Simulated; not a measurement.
# CsI2: competing structures

Level of theory: DFT PBE, scalar-relativistic, plane waves, PAW. Settings: cutoff 420 eV, Γ-centred meshes spaced at most about 0.3 Å⁻¹, and about 0.25 Å⁻¹ or finer for metals (2π included), Gaussian smearing. No spin polarisation.

Formation energies are uncorrected and refer to the elements' standard structures at the same level.

Temperature and zero-point effects are left out. Only the structures computed here compete, so a lower one can exist. For metals, differences of a few meV/atom aren't resolved. These runs have no spin–orbit coupling, which can matter for I. In I4/mmm, P6/mmm, P-6m2, Fm-3m an odd number of electrons in the primitive cell allows no gap without spin; a larger cell or a magnetic state could open one. A magnetic state wasn't ruled out in cells without spin, among them I4/mmm, P6/mmm, P-6m2, Fm-3m, Fd-3m and others. The reference form of I is held partly by dispersion forces, which this level lacks.

Invented guesses were relaxed alike, and ends that match in structure were merged. ΔE counts from the first row. Coordination counts I atoms around Cs (those within 1.25 times the shortest such distance or 1.15 times the sum of covalent radii, 1.27 where that leaves under three; a plus sign parts nearer from farther groups). The ends were matched against large subsets of the Crystallography Open Database and the Materials Project, so a missing match doesn't prove that a structure is unreported.

```
#               reached from           type and space group  atoms  Å³/atom  coordination  ΔE (meV/atom)  gap on mesh (eV)  in databases
1        Ti2Pd type (I4/mmm)               I4/mmm (No. 139)      3     53.6         Cs 10              0              0.00      no match
2                random cell               P6/mmm (No. 191)      3     51.5         Cs 12              5              0.00      no match
3         In2Bi type (P-6m2)                P-6m2 (No. 187)      3     45.4        Cs 3+6             70              0.00      no match
4          SmH2 type (Fm-3m)      fluorite, Fm-3m (No. 225)      3     60.7          Cs 8            112              0.00      no match
5         SmRu2 type (Fd-3m)                Fd-3m (No. 227)      6     49.0         Cs 12            141              0.00      no match
6  anti-cuprite type (Pn-3m)  anti-cuprite, Pn-3m (No. 224)      6    110.8          Cs 4            309              0.00      no match
```

The first two are tied within the noise. The first: Space group I4/mmm (No. 139), tetragonal, a = 5.198 Å, c = 11.908 Å. Around Cs lie 8 I at 4.02 Å, 2 I at 4.33 Å and 4 Cs at 5.20 Å; I is surrounded by 1 I at 3.25 Å, 4 Cs at 4.02 Å and 1 Cs at 4.33 Å. Its energy over the elements is −0.88 eV/atom. Whether it is stable depends on the other phases of the system, which aren't compared here. An observed structure of this formula, if there is one, may be missing.

```yaml
crystal:
  lattice:
    - [-2.59898, 2.59898, 5.95423]
    - [2.59898, -2.59898, 5.95423]
    - [2.59898, 2.59898, -5.95423]
  atoms:
    - { symbol: Cs, position: [0.00000, 0.00000, 0.00000] }
    - { symbol: I, position: [0.36375, 0.36375, 0.00000] }
    - { symbol: I, position: [0.63625, 0.63625, 0.00000] }
```

The second: Space group P6/mmm (No. 191), hexagonal, a = 6.032 Å, c = 4.901 Å. Around Cs lie 12 I at 4.26 Å and 2 Cs at 4.90 Å; I is surrounded by 3 I at 3.48 Å and 6 Cs at 4.26 Å. Counting I atoms around Cs, the first has Cs 10 and the second has Cs 12. Cells relaxed within their symmetry can be saddle points.
